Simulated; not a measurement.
# TiC/AlN/TiC under bias, part 2 of 4

What current flows through TiC/AlN/TiC, and is the curve linear and symmetric? Both electrodes are TiC rock salt(111); the barrier is AlN wurtzite(0001) (whole bilayers). In the first transport cell, after relaxation, the nearest pair of electrode and barrier is C–N at 2.96 Å, at a slant, at the lower face and C–Al at 2.02 Å, along the normal, at the upper one. All share a net of side 3.062 Å, which strains the lower electrode by +0.0 % and the barrier by -2.2 %, against typed lattice constants near PBE's. The first steps treat the bulk electrodes alone.

PBE DFT, plane waves, PAW files (the session's first sound run).

So far: Set-up; Layer spacing of the electrode.

## (3) Relaxing the interfaces

System of this step: TiC/AlN/TiC. The cell holds 16 atoms: 4 Ti, 4 C, 4 N and 4 Al. Cell: a = 3.062 Å, b = 3.062 Å, c = 34.865 Å, α = 90.0°, β = 90.0°, γ = 120.0°. Vacuum lies along c.

Tunnelling depends exponentially on distance, so the interfaces are relaxed first. A short slab in vacuum serves: only the barrier and the layers next to it are taken over, and later cells can add or drop layers in the barrier's middle. The dipole correction removes the field that unlike faces would set up across the vacuum.

File input.yaml:

```yaml
crystal:
  lattice:
    - [3.062, 0.0, 0.0]
    - [-1.531, 2.6517697864, 0.0]
    - [0.0, 0.0, 34.8652718319]
  atoms:
    - { symbol: Ti, position: [0.33333333, 0.66666667, 0.229454686] }
    - { symbol: C, position: [0.66666667, 0.33333333, 0.2653040632] }
    - { symbol: Ti, position: [0.0, 0.0, 0.3011534403] }
    - { symbol: C, position: [0.33333333, 0.66666667, 0.3370028175] }
    - { symbol: "N", position: [0.66666667, 0.33333333, 0.3685528368] }
    - { symbol: Al, position: [0.0, 0.0, 0.3858011869] }
    - { symbol: "N", position: [0.0, 0.0, 0.4416390659] }
    - { symbol: Al, position: [0.66666667, 0.33333333, 0.458887416] }
    - { symbol: "N", position: [0.66666667, 0.33333333, 0.5147252951] }
    - { symbol: Al, position: [0.0, 0.0, 0.5319736452] }
    - { symbol: "N", position: [0.0, 0.0, 0.5878115242] }
    - { symbol: Al, position: [0.66666667, 0.33333333, 0.6050598743] }
    - { symbol: C, position: [0.66666667, 0.33333333, 0.6629971825] }
    - { symbol: Ti, position: [0.0, 0.0, 0.6988465597] }
    - { symbol: C, position: [0.33333333, 0.66666667, 0.7346959368] }
    - { symbol: Ti, position: [0.66666667, 0.33333333, 0.770545314] }
kpoints:
  mp_grid: { grid: [8, 8, 1] }
scf:
  occupations: { method: fermi_dirac, width: 0.1 }
  max_iter: 150
hamiltonian:
  xc: pbe
efield:
  axis: 3
  dipole_correction: true
relax:
  f_tol: 0.04
  max_steps: 60
output:
  forces: true
```

Command:

```console
$ dft run input.yaml --threads 8 --pin off --max-ram 16384MiB --backend cpu --events-out ev --progress --plain --runs-dir out
```

Numbers of over 12 decimals in the logs are rounded to 6 here.

Log:

```text
[...]
Crystal: 16 atoms, lattice volume = 283.096 Å³
Basis set: ecut = 420 eV, 5481 PW (Γ), exchange–correlation on 48×48×480 points (8 copies of the dense FFT grid, shifted against one another)
Bands: 64, of which v1, the nominal top of the filled ones, is band 48 counted from 1 (47 counted from 0)
Symmetry: 6 space group operations
[...]
k-points: 10 of 64 (time reversal used)
[...]
SCF iter   1: F=—  HF=-14692.006987 eV  |F-HF|=—  |Δ(HF+E_count)|=         —  Δρ=3.10e-2  dr2=1.07e2  ethr=1.77e-3  p=-0.019 e·Å  D=-1.23e-2 V/Å  ΔV_dip=0.43 eV  dr2_dipole=1.18e2  V_vac-E_F(+/−)=4.43/4.00 eV  ⟨swp⟩=8.7  Hψ=3170  notcnv=0  defer=1
efield: sawtooth ramp at fractional position 0.9500 (placed from the atoms, in the widest stretch of the axis that holds none; the zero of the levels goes with the place), width 0.1000; the density the first Hamiltonian is built on has a dipole p = -0.019 e·Å; the dipole correction subtracts the counter field D = -1.23e-2 V/Å, which shifts the + side's vacuum level by +0.43 eV against the − side's; the planar-averaged density in the ramp window peaks in size at 2.2e-5 e/Å³
[...]
SCF iter   2: F=—  HF=-14691.603129 eV  |F-HF|=—  |Δ(HF+E_count)|=   4.04e-1  Δρ=1.28e-2  dr2=1.40e1  ethr=1.77e-3  p=0.002 e·Å  D=1.41e-3 V/Å  ΔV_dip=-0.05 eV  dr2_dipole=1.66e1  V_vac-E_F(+/−)=4.40/4.45 eV  ⟨swp⟩=2.0  Hψ=844  notcnv=0  defer=5
[...]
SCF iter   9: F=-14691.526666 eV  HF=-14691.526724 eV  |F-HF|=5.75e-5  |Δ(HF+E_count)|=   4.28e-7  Δρ=6.49e-5  dr2=3.77e-5  ethr=4.17e-8  p=-0.004 e·Å  D=-2.63e-3 V/Å  ΔV_dip=0.09 eV  dr2_dipole=2.25e-5  V_vac-E_F(+/−)=4.46/4.37 eV  ⟨swp⟩=3.1  Hψ=2474  notcnv=0
WARN: efield: at this solve's end the planar-averaged density reaches 1.18e-5 e/Å³ inside the ramp window [0.9213, 0.0787] (bound 1e-5 e/Å³), and -2.58e-6 e/Å³ on another of its planes; the window's nearer edge stands 5.26 Å from this solve's nearest atom along the axis. Its work functions, free energy, forces, stress, dipole, levels and responses can be off, and this figure does not tell by how much. A short vacuum, a low `basis.ecutwfc` or `basis.ecutrho_ratio` and negative occupations (`scf.occupations.method`) can put density there. See the manual's quickstart, § The vacuum guard
SCF 1 converged in 9 iterations: F = -14691.526666 eV  dr2 = 3.77e-5
[...]
relax step   1: F+E_penalty+E_count = -14691.52666622 eV  Δ(F+E_penalty+E_count) = +0.000e0 eV  max|allowed force component| = 3.116e0 eV/Å  Δτ_max = 0.0000 Å  (9 SCF iters, dr2 threshold 4.00e-5 eV, accepted)
[...]
SCF iter   1: F=—  HF=-14693.510803 eV  |F-HF|=—  |Δ(HF+E_count)|=         —  Δρ=2.12e-2  dr2=1.70e1  ethr=3.10e-3  p=-0.004 e·Å  D=-2.64e-3 V/Å  ΔV_dip=0.09 eV  dr2_dipole=2.08e1  V_vac-E_F(+/−)=4.63/4.54 eV  ⟨swp⟩=5.7  Hψ=1825  notcnv=0  defer=4
efield: sawtooth ramp at fractional position 0.9500 (handed on by an earlier solve), width 0.1000; the density the first Hamiltonian is built on has a dipole p = -0.004 e·Å; the dipole correction subtracts the counter field D = -2.64e-3 V/Å, which shifts the + side's vacuum level by +0.09 eV against the − side's; the planar-averaged density in the ramp window peaks in size at 1.9e-5 e/Å³
[...]
SCF iter   2: F=—  HF=-14693.215485 eV  |F-HF|=—  |Δ(HF+E_count)|=   2.95e-1  Δρ=1.25e-2  dr2=9.19e-1  ethr=3.10e-3  p=0.001 e·Å  D=9.56e-4 V/Å  ΔV_dip=-0.03 eV  dr2_dipole=1.29e-1  V_vac-E_F(+/−)=4.39/4.43 eV  ⟨swp⟩=2.7  Hψ=1131  notcnv=0  defer=14
[...]
SCF iter   8: F=-14693.108821 eV  HF=-14693.108830 eV  |F-HF|=8.69e-6  |Δ(HF+E_count)|=   6.53e-6  Δρ=5.32e-5  dr2=1.33e-5  ethr=1.04e-7  p=-0.003 e·Å  D=-2.15e-3 V/Å  ΔV_dip=0.07 eV  dr2_dipole=3.00e-7  V_vac-E_F(+/−)=4.46/4.38 eV  ⟨swp⟩=3.1  Hψ=2527  notcnv=0
[...]
SCF 2 converged in 8 iterations: F = -14693.108821 eV  dr2 = 1.33e-5
relax step   2: F+E_penalty+E_count = -14693.10882118 eV  Δ(F+E_penalty+E_count) = -1.582e0 eV  max|allowed force component| = 3.087e0 eV/Å  Δτ_max = 0.1960 Å  (8 SCF iters, dr2 threshold 1.00e-4 eV, accepted)
SCF iter   1: F=—  HF=-14694.509681 eV  |F-HF|=—  |Δ(HF+E_count)|=         —  Δρ=2.30e-2  dr2=3.45e1  ethr=3.10e-3  p=-0.003 e·Å  D=-2.14e-3 V/Å  ΔV_dip=0.07 eV  dr2_dipole=1.86e1  V_vac-E_F(+/−)=4.70/4.63 eV  ⟨swp⟩=6.1  Hψ=1801  notcnv=0  defer=3
[...]
SCF iter   8: F=-14694.042201 eV  HF=-14694.042263 eV  |F-HF|=6.18e-5  |Δ(HF+E_count)|=   5.43e-6  Δρ=6.58e-5  dr2=5.04e-5  ethr=1.04e-7  p=-0.002 e·Å  D=-1.22e-3 V/Å  ΔV_dip=0.04 eV  dr2_dipole=1.61e-5  V_vac-E_F(+/−)=4.38/4.34 eV  ⟨swp⟩=3.0  Hψ=2318  notcnv=0
[...]
SCF 3 converged in 8 iterations: F = -14694.042201 eV  dr2 = 5.04e-5
relax step   3: F+E_penalty+E_count = -14694.04220128 eV  Δ(F+E_penalty+E_count) = -9.334e-1 eV  max|allowed force component| = 1.581e0 eV/Å  Δτ_max = 0.1946 Å  (8 SCF iters, dr2 threshold 1.00e-4 eV, accepted)
[...]
relax step   4: F+E_penalty+E_count = -14694.34078392 eV  Δ(F+E_penalty+E_count) = -2.986e-1 eV  max|allowed force component| = 1.589e0 eV/Å  Δτ_max = 0.1923 Å  (9 SCF iters, dr2 threshold 1.00e-4 eV, accepted)
[...]
relax step   5: F+E_penalty+E_count = -14694.57229770 eV  Δ(F+E_penalty+E_count) = -2.315e-1 eV  max|allowed force component| = 7.493e-1 eV/Å  Δτ_max = 0.2000 Å  (7 SCF iters, dr2 threshold 1.00e-4 eV, accepted)
[...]
relax step   6: F+E_penalty+E_count = -14694.65613265 eV  Δ(F+E_penalty+E_count) = -8.383e-2 eV  max|allowed force component| = 2.529e-1 eV/Å  Δτ_max = 0.2000 Å  (8 SCF iters, dr2 threshold 1.00e-4 eV, accepted)
[...]
relax step   7: F+E_penalty+E_count = -14694.65389220 eV  Δ(F+E_penalty+E_count) = +2.240e-3 eV  max|allowed force component| = 4.208e-1 eV/Å  Δτ_max = 0.0848 Å  (8 SCF iters, dr2 threshold 7.29e-6 eV, rejected (line search))
[...]
relax step   8: F+E_penalty+E_count = -14694.66831841 eV  Δ(F+E_penalty+E_count) = -1.219e-2 eV  max|allowed force component| = 5.077e-2 eV/Å  Δτ_max = 0.0405 Å  (10 SCF iters, accepted)
[...]
relax step   9: F+E_penalty+E_count = -14694.67293135 eV  Δ(F+E_penalty+E_count) = -4.613e-3 eV  max|allowed force component| = 1.411e-1 eV/Å  Δτ_max = 0.0964 Å  (12 SCF iters, accepted)
SCF iter   1: F=—  HF=-14694.676426 eV  |F-HF|=—  |Δ(HF+E_count)|=         —  Δρ=1.51e-3  dr2=3.34e-2  ethr=1.28e-3  p=-0.005 e·Å  D=-3.33e-3 V/Å  ΔV_dip=0.12 eV  dr2_dipole=3.09e-2  V_vac-E_F(+/−)=4.30/4.19 eV  ⟨swp⟩=2.0  Hψ=876  notcnv=0  defer=25
[...]
SCF iter   9: F=-14694.674784 eV  HF=-14694.674784 eV  |F-HF|=7.42e-8  |Δ(HF+E_count)|=   2.43e-7  Δρ=3.69e-6  dr2=9.33e-8  ethr=1.04e-10  p=-0.005 e·Å  D=-3.29e-3 V/Å  ΔV_dip=0.11 eV  dr2_dipole=1.13e-8  V_vac-E_F(+/−)=4.29/4.18 eV  ⟨swp⟩=5.0  Hψ=2199  notcnv=0
[...]
SCF 10 converged in 9 iterations: F = -14694.674784 eV  dr2 = 9.33e-8
relax step  10: F+E_penalty+E_count = -14694.67478412 eV  Δ(F+E_penalty+E_count) = -1.853e-3 eV  max|allowed force component| = 2.875e-2 eV/Å  Δτ_max = 0.0121 Å  (9 SCF iters, accepted)
SCF converged after 9 iterations
Free energy (F): -14694.674784 eV
[...]
Internal energy: -14694.350726 eV  (E = F + TS)
E sigma→0 (E₀):  -14694.512755 eV
Entropy (-TS):   -0.324058 eV (-20.254 meV/atom)
Fermi energy:    4.695660 eV
Dipole field:    D = -0.003172 V/Å  (p = -0.004962 e·Å, saw-weighted, corrected)
Work function:   Φ+ = 4.2935 eV   Φ− = 4.1824 eV
Levels:          The Fermi level and band energies are counted from a zero that moves with the ramp; work functions are not
Vacuum region:   at the solve's end the planar-averaged density reaches 3.39e-5 e/Å³ inside the ramp window [0.9213, 0.0787] (bound 1e-5 e/Å³)
[...]
--- Forces (eV/Å), atoms counted from 1 ---
  atom   1  Ti    -0.00000000     0.00000000     0.01644248
  atom   2  C      0.00000000    -0.00000000    -0.01185749
  atom   3  Ti    -0.00000000     0.00000000    -0.01051852
  atom   4  C      0.00000000    -0.00000000     0.00815343
  atom   5  N      0.00000000    -0.00000000    -0.00699140
  atom   6  Al     0.00000000    -0.00000000    -0.01054533
  atom   7  N     -0.00000000     0.00000000     0.00991541
  atom   8  Al    -0.00000000     0.00000000     0.01230090
  atom   9  N      0.00000000    -0.00000000    -0.00807329
  atom  10  Al     0.00000000    -0.00000000     0.01294526
  atom  11  N     -0.00000000     0.00000000    -0.01118416
  atom  12  Al    -0.00000000     0.00000000     0.00650346
  atom  13  C     -0.00000000     0.00000000    -0.00820353
  atom  14  Ti     0.00000000    -0.00000000    -0.02875563
  atom  15  C     -0.00000000     0.00000000     0.02090031
  atom  16  Ti     0.00000000    -0.00000000     0.00882901
  max |Σ_I F_I| component: 1.39e-4 eV/Å
--- Relaxed structure (10 steps of the walk, 9 accepted, 0 SCFs on fresh bases) ---
  F+E_penalty+E_count = -14694.67478412 eV   max|allowed force component| = 2.875e-2 eV/Å
  atoms:
    - { symbol: Ti, position: [0.333333, 0.666667, 0.217976] }
    - { symbol: C, position: [0.666667, 0.333333, 0.244001] }
    - { symbol: Ti, position: [-4.746676319133891e-19, -9.25185850407751e-18, 0.288199] }
    - { symbol: C, position: [0.333333, 0.666667, 0.313233] }
    - { symbol: N, position: [0.666667, 0.333333, 0.381415] }
    - { symbol: Al, position: [2.4878379363301482e-17, -9.251858504077232e-18, 0.392902] }
    - { symbol: N, position: [2.55788530834756e-17, -9.251858504076961e-18, 0.449294] }
    - { symbol: Al, position: [0.666667, 0.333333, 0.465894] }
    - { symbol: N, position: [0.666667, 0.333333, 0.521103] }
    - { symbol: Al, position: [2.4377290544574597e-17, -9.251858504076864e-18, 0.538678] }
    - { symbol: N, position: [2.33679226648176e-17, -9.251858504076436e-18, 0.593718] }
    - { symbol: Al, position: [0.666667, 0.333333, 0.611803] }
    - { symbol: C, position: [0.666667, 0.333333, 0.669816] }
    - { symbol: Ti, position: [1.2528663730455468e-17, -9.251858504077208e-18, 0.696178] }
    - { symbol: C, position: [0.333333, 0.666667, 0.741726] }
    - { symbol: Ti, position: [0.666667, 0.333333, 0.768514] }
```

Elapsed: 41 s, on 8 threads of Arm Neoverse N1, shared host; peak memory 1 GiB.

Relaxation path:

```csv
step,energy less that of the first step (eV),largest force component (eV/Å)
1,0.0000,3.1161
2,-1.5822,3.0875
3,-2.5155,1.5805
4,-2.8141,1.5894
5,-3.0456,0.7493
6,-3.1295,0.2529
7,-3.1272,0.4208
8,-3.1417,0.0508
9,-3.1463,0.1411
10,-3.1481,0.0287
```

Relaxation step 7 was tried and not accepted.

Forces are held to the 6 operations that the run works with; a distortion that breaks them can't arise in this run.

The atoms that moved most (Å):

```csv
atom,dx,dy,dz,length
C4,0.000,0.000,-0.829,0.829
C2,0.000,0.000,-0.743,0.743
Ti3,0.000,0.000,-0.452,0.452
N5,0.000,0.000,0.448,0.448
Ti1,0.000,0.000,-0.400,0.400
N7,0.000,0.000,0.267,0.267
Al6,0.000,0.000,0.248,0.248
C15,0.000,0.000,0.245,0.245
```

Numbers from this step:

- free energy: -14694.6748 eV
- Fermi energy: 4.696 eV

The largest force component on a free atom ends at 0.029 eV/Å. At one or more of this run's solves the program warned of density in the dipole ramp over its bound, where dipole, forces and levels can be off.

(Part 2 of 4 ends here.)

[Logs are printed without paths, hosts, clocks, repeated set-up lines and the standing remarks that a program may print on its own settings, such as how far it seeks lower states.]

[Hosts, paths, dates, database ids (printed as entryN), source tags and the programs' standing remarks are cut or masked in the printed files.]
